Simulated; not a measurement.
A crystal relaxed with r2SCAN has space group P-4m2 (No. 115) and a = 2.912 Å, c = 8.039 Å.

```
atom  site       x       y       z
  Ge    1c  0.5000  0.5000  0.5000
  Xx    1a  0.0000  0.0000  0.0000
   O    2g  0.5000  0.0000  0.6218
   O    2g  0.0000  0.5000  0.9019
```

r2SCAN gives an indirect gap of 3.77 eV, from M–Γ (0.45 of the way from M) to Γ; the least direct gap is 4.16 eV at Γ. With HSE06 the valence top lies at M–Γ (0.45 of the way from M) and the conduction bottom at Γ, 5.01 eV higher; the smallest vertical gap, at Γ, is 5.41 eV. The PBE0 gap is indirect, 5.76 eV (M–Γ (0.45 of the way from M) to Γ), below the direct gap of 6.16 eV at Γ. Meshes: r2SCAN 8×8×4, HSE06 6×6×2, PBE0 6×6×2. r2SCAN's ε∞ is 3.1 along x and y, 2.6 along z.

Question: Which element is Xx?
A. Si
B. Sn
C. C
D. Pb

Answer: A. Xx is Si: SiGeO4 on the sites of tetragonal HfO2 (relaxed group P-4m2) (no longer in that coordination). Ge is surrounded by 4 O at 1.75 Å; Si is surrounded by 4 O at 1.66 Å; O is surrounded by 2 Ge at 1.75 Å; O is surrounded by 2 Si at 1.66 Å.

Values at 0 K without nuclear motion; spin polarisation is off, and the phase may be a hypothetical one.

Spin-orbit coupling is left out.

Where an edge lies off the special points, it is a point of the mesh or the k point where a search put PBE's edge or least direct gap, reused for the other functionals, whose own edges may lie a little apart.

The meshes of the hybrids are coarse, so their gaps aren't converged to the digits shown.

Timing: 7 timed runs behind this (inputs of 6 atoms) took 4 s to 2.1 min of wall time each (median 41 s), on 4 threads of Arm Neoverse V1. For example: PBE band structure, 4 s; r2SCAN single point, 6 s; r2SCAN relaxation, 41 s; PBE0 single point, 41 s; HSE06 single point, 42 s; PBE relaxation, 2.1 min. Each time covers all that its run computed. The hosts were shared with other jobs. The program was a development build.
